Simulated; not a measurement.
Hg3H2Br: start and end of a relaxation

The guess for Hg3H2Br was made by a generator: ordered mixture on the anion sites of tungsten carbide (P-6m2, No. 187) (occupants of the shared sites, in ratio, Br: 1, H: 2). Lengths were set from tabulated atomic sizes, so they are only a guess.

start.cif

```cif
data_structure
_symmetry_space_group_name_H-M 'P-6m2'
_symmetry_Int_Tables_number 187
_cell_length_a 3.4792
_cell_length_b 3.4792
_cell_length_c 10.2288
_cell_angle_alpha 90.000
_cell_angle_beta 90.000
_cell_angle_gamma 120.000
_cell_volume 107.23
loop_
_atom_site_label
_atom_site_type_symbol
_atom_site_symmetry_multiplicity
_atom_site_Wyckoff_symbol
_atom_site_fract_x
_atom_site_fract_y
_atom_site_fract_z
_atom_site_occupancy
Hg1 Hg 2 i 0.66667 0.33333 0.83333 1
Hg2 Hg 1 f 0.66667 0.33333 0.50000 1
H1 H 2 g 0.00000 0.00000 0.33333 1
Br1 Br 1 a 0.00000 0.00000 0.00000 1
```

These are results of DFT PBE, scalar-relativistic, plane waves, PAW, not measurements. Cutoff 420 eV, Gaussian smearing, Γ-centred meshes. Cell and atoms relax first on a coarse mesh and then on a finer one. In between, the cell is made exact in the group found at 0.06 Å. In metals the finer mesh still leaves noise of several meV/atom or more. The steps can't lower the symmetry of their start. No spin polarisation.

end.cif

```cif
data_structure
_symmetry_space_group_name_H-M 'P-6m2'
_symmetry_Int_Tables_number 187
_cell_length_a 3.5003
_cell_length_b 3.5003
_cell_length_c 11.7510
_cell_angle_alpha 90.000
_cell_angle_beta 90.000
_cell_angle_gamma 120.000
_cell_volume 124.69
loop_
_atom_site_label
_atom_site_type_symbol
_atom_site_symmetry_multiplicity
_atom_site_Wyckoff_symbol
_atom_site_fract_x
_atom_site_fract_y
_atom_site_fract_z
_atom_site_occupancy
Hg1 Hg 2 i 0.66667 0.33333 0.77789 1
Hg2 Hg 1 f 0.66667 0.33333 0.50000 1
H1 H 2 g 0.00000 0.00000 0.25209 1
Br1 Br 1 a 0.00000 0.00000 0.00000 1
```

The symmetry stays P-6m2 (No. 187). The volume per atom grows by 16.3 %, from 17.9 to 20.8 Å³. The shortest distance goes from 2.63 Å (Hg–Br and Hg–H) to 2.05 Å (Hg–H). The ratio c/a of the conventional cell changes by a factor of 1.14. The energy falls by about 0.55 eV/atom (the start's value is from the coarse mesh).

| Quantity | Value |
| --- | --- |
| Volume per atom | 20.8 Å³ |
| Density | 9.1 g/cm³ |
| Formation energy | +0.30 eV/atom |
| Gap on the 12×12×4 mesh of the 6-atom cell | 0 eV (a metal) |

The zero of energy is the elements' standard structures at the same level (H₂ as a molecule); no fitted shifts are applied. The references include crystalline Br and crystalline Hg. The separate elements lie lower, so it is unstable against them.

The last run used Gaussian smearing of 0.10 eV. Weakly bound directions are ill-defined at this level, which has no dispersion term. Spin–orbit coupling, which can matter for Hg, is left out. The cell is a metal run without spin; a magnetic state may lie lower. The reference form of Br is held partly by dispersion forces, which this level lacks. With hydrogen, zero-point motion can shift formation energies by some tens of meV/atom. Symmetry constrained the relaxation, so the result can be a saddle point. In all, the 3 runs took 3.7 min on 1 thread of Arm Neoverse V2, on a shared host.
